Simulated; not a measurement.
Theory: DFT PBE, scalar-relativistic, plane waves, PAW. All cells share a 420 eV cutoff and Γ-centred k meshes spaced about 0.3 Å⁻¹ or finer (0.25 for metals, 2π included). No spin polarisation.

Temperature and zero-point effects are left out.

Two forms of Mg2ZnS3 were relaxed alike.

A. Space group R3m (No. 160), trigonal, a = 3.777 Å, c = 27.922 Å. Around Mg on its first site lie 3 S at 2.52 Å and 3 S at 2.83 Å; Mg on its second site has 3 S at 2.46 Å and 3 S at 2.81 Å; around Zn lie 1 S at 2.23 Å and 3 S at 2.44 Å; S on its first site is surrounded by 3 Zn at 2.44 Å and 3 Mg at 2.83 Å; S on its second site has 1 Zn at 2.23 Å and 3 Mg at 2.46 Å; 1 more site not described.

B. Space group Immm (No. 71), orthorhombic, a = 3.672 Å, b = 5.196 Å, c = 10.999 Å. Mg has 6 S at 2.59–2.63 Å; Zn has 6 S at 2.56–2.60 Å; around S on a site of symmetry mm2 lie 2 Zn at 2.56 Å and 4 Mg at 2.60–2.63 Å; around S on a site of symmetry mmm lie 4 Mg at 2.59 Å and 2 Zn at 2.60 Å.

Problem. Which is lower in energy, and by how much?

Solution. A is lower, by 33 meV/atom. A has space group R3m (No. 160), 19.2 Å³/atom and a gap of 2.06 eV on its mesh; B has Mg and Zn ordered on rock salt sites, space group Immm (No. 71), 17.5 Å³/atom and a gap of 1.41 eV. Counting S atoms around Mg and Zn (those within 1.25 times the shortest such distance or 1.15 times the sum of covalent radii, 1.27 where that leaves under three; a plus sign parts nearer from farther groups), A has Mg 3+3, Zn 1+3 and B has Mg 6, Zn 6. The lower one is the more open, so pressure narrows the difference. Both come from trial cells of a structure search, whose lowest cell (Cmc2_1, 22.1 Å³/atom) lies 72 meV/atom below the lower of the two.

Kohn–Sham gaps at this level usually fall short of measured ones. With atoms moved at random, A ended within 5 meV/atom of its own energy, in a cell of lower symmetry. Other cells relaxed within their symmetry can be saddle points. Some types were kept out of the candidates beforehand, so the set may lack a known form.

Cost: 3 of the runs behind this (PBE cell relaxation; inputs of 6 to 12 atoms) took 66 s to 3.4 min of wall time each, on one thread of Intel Xeon Platinum 8375C (Ice Lake). Launch command: `dft run input.yaml --threads 1 --pin off --max-ram 2560MiB --backend cpu --events-out ev --progress --plain --runs-dir out`. The hosts were shared, and the program was a development build.
